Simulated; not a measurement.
Input, command and steps of a relaxation.

```yaml
crystal:
  lattice:
    - [0.0, 4.1607386072, 4.1607386072]
    - [4.1607386072, 0.0, 4.1607386072]
    - [4.1607386072, 4.1607386072, 0.0]
  atoms:
    - { symbol: Sb, position: [0.5, 0.5, 0.5] }
    - { symbol: Sb, position: [0.25, 0.25, 0.25] }
    - { symbol: Sb, position: [0.75, 0.75, 0.75] }
    - { symbol: I, position: [0.0, 0.0, 0.0] }
basis:
  ecutwfc: 420
kpoints:
  mp_grid: { grid: [4, 4, 4] }
hamiltonian:
  xc: pbe
scf:
  occupations: { method: gaussian, width: 0.1 }
  lower_state_search: "off"
output:
  forces: true
  stress: true
  eigenvalues: true
relax:
  adjacent_minimum: "off"
  f_tol: 0.04
  max_steps: 70
  cell: { stress_tol: 0.4 }
```

```bash
dft run input.yaml --threads 1 --pin off --max-ram 2560MiB --backend cpu --events-out ev --progress --plain --runs-dir out
```

Method: DFT PBE, scalar-relativistic, plane waves, PAW.

Of 5 frames 5 are shown, positions in Å and forces in eV/Å; the SCF threshold varies from step to step. Steps run on the plane waves of an earlier cell, with a Pulay correction in the pressure. The basis is chosen afresh for the last frame, the zero of the energies, and at times for earlier ones too; energy and pressure step there, also at an unchanged geometry.

```xyz
4
Lattice="0.0000 4.1607 4.1607 4.1607 0.0000 4.1607 4.1607 4.1607 0.0000" Properties=species:S:1:pos:R:3:forces:R:3 pbc="T T T" step=1 free_energy_over_end_meV_per_atom=180.01 pressure_GPa=-6.54
Sb    4.1607    4.1607    4.1607    0.0000    0.0000    0.0000
Sb    2.0804    2.0804    2.0804    0.0000    0.0000    0.0000
Sb    6.2411    6.2411    6.2411    0.0000    0.0000    0.0000
I     0.0000    0.0000    0.0000    0.0000    0.0000    0.0000
4
Lattice="0.0000 3.9579 3.9579 3.9579 0.0000 3.9579 3.9579 3.9579 0.0000" Properties=species:S:1:pos:R:3:forces:R:3 pbc="T T T" step=2 free_energy_over_end_meV_per_atom=20.12 pressure_GPa=-3.00
Sb    3.9579    3.9579    3.9579    0.0000    0.0000    0.0000
Sb    1.9790    1.9790    1.9790    0.0000    0.0000    0.0000
Sb    5.9369    5.9369    5.9369    0.0000    0.0000    0.0000
I     0.0000    0.0000    0.0000    0.0000    0.0000    0.0000
4
Lattice="0.0000 3.8136 3.8136 3.8136 0.0000 3.8136 3.8136 3.8136 0.0000" Properties=species:S:1:pos:R:3:forces:R:3 pbc="T T T" step=3 free_energy_over_end_meV_per_atom=6.82 pressure_GPa=2.37
Sb    3.8136    3.8136    3.8136    0.0000    0.0000    0.0000
Sb    1.9068    1.9068    1.9068    0.0000    0.0000    0.0000
Sb    5.7203    5.7203    5.7203    0.0000    0.0000    0.0000
I     0.0000    0.0000    0.0000    0.0000    0.0000    0.0000
4
Lattice="0.0000 3.8746 3.8746 3.8746 0.0000 3.8746 3.8746 3.8746 0.0000" Properties=species:S:1:pos:R:3:forces:R:3 pbc="T T T" step=4 free_energy_over_end_meV_per_atom=-1.11 pressure_GPa=-0.31
Sb    3.8746    3.8746    3.8746    0.0000    0.0000    0.0000
Sb    1.9373    1.9373    1.9373    0.0000    0.0000    0.0000
Sb    5.8119    5.8119    5.8119    0.0000    0.0000    0.0000
I     0.0000    0.0000    0.0000    0.0000    0.0000    0.0000
4
Lattice="0.0000 3.8746 3.8746 3.8746 0.0000 3.8746 3.8746 3.8746 0.0000" Properties=species:S:1:pos:R:3:forces:R:3 pbc="T T T" step=5 free_energy_over_end_meV_per_atom=0.00 pressure_GPa=-0.32
Sb    3.8746    3.8746    3.8746    0.0000    0.0000    0.0000
Sb    1.9373    1.9373    1.9373    0.0000    0.0000    0.0000
Sb    5.8119    5.8119    5.8119    0.0000    0.0000    0.0000
I     0.0000    0.0000    0.0000    0.0000    0.0000    0.0000
```

The start puts this composition into another compound's structure type, which needn't suit it. At the end the space group is Fm-3m (tolerance 0.05 Å).

Time: 11 s on 1 thread of Intel(R) Xeon(R) 6975P-C (Granite Rapids) (shared host), peak memory 0.45 GiB.

The k mesh is coarse.